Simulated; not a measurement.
The elements of this relaxed trial crystal are hidden behind letters.

```
lattice vectors (Å)
   2.4686    1.4252    4.4548
  -2.4686    1.4252    4.4548
   0.0000   -2.8505    4.4548
fractional positions
X 0.6032 0.6032 0.6032
X 0.3968 0.3968 0.3968
Z 0.8953 0.8953 0.8953
Z 0.1047 0.1047 0.1047
Q 0.7933 0.2067 0.5000
Q 0.5000 0.7933 0.2067
Q 0.2067 0.5000 0.7933
Q 0.6827 0.3173 0.0000
Q 0.0000 0.6827 0.3173
Q 0.3173 0.0000 0.6827
```

All numbers below come from DFT PBE, scalar-relativistic, plane waves, PAW. Plane waves to 420 eV, a 6×6×6 mesh through Γ for the 10-atom cell and 0.02 eV Gaussian smearing; no spin polarisation.

```
Space group                               : R32 (No. 155)
Conventional cell                         : a = 4.937 Å, c = 13.364 Å
Volume per atom                           : 9.40 Å³
Density                                   : 5.11 g/cm³
Energy over the elements                  : −2.373 eV/atom
Gap on the 6×6×6 mesh of the 10-atom cell : 3.78 eV
```

Energies are uncorrected and count from the elements' standard states at the same level.

Question: X is a p-block element of period 3, Z is a p-block element of period 4 and Q is a p-block element of period 2. Which elements are they?

Answer: X = Al, Z = Ga, Q = O, so the formula is AlGaO3. Density times volume gives a mean mass of 5.11 × 9.40/1.6605 = 28.9 u per atom, and this set has 28.9 u. Al has 6 O at 1.89–2.00 Å; Ga has 3 O at 1.94 Å and 3 O at 2.10 Å; around O on its first site lie 2 Ga at 1.94 Å and 2 Al at 2.00 Å; 1 more site not described. Other sets within the hints have nearly the same mass, so mass alone doesn't settle it; this one was computed.

Kohn–Sham gaps at this level usually fall short of measured ones. Symmetry constrained the relaxation, so the result can be a saddle point.

Wall-clock times with 10 atoms in the input, where recorded: PBE single point, 13 s; PBE cell relaxation (2 runs), 40 s to 2.2 min each. They ran on one thread of Intel Xeon Platinum 8259CL (Skylake/Cascade Lake). Launch command: `dft run input.yaml --threads 1 --pin off --max-ram 2560MiB --backend cpu --events-out ev --progress --plain --runs-dir out`. Each time covers all that its run computed. The hosts were shared, and the program was a development build.
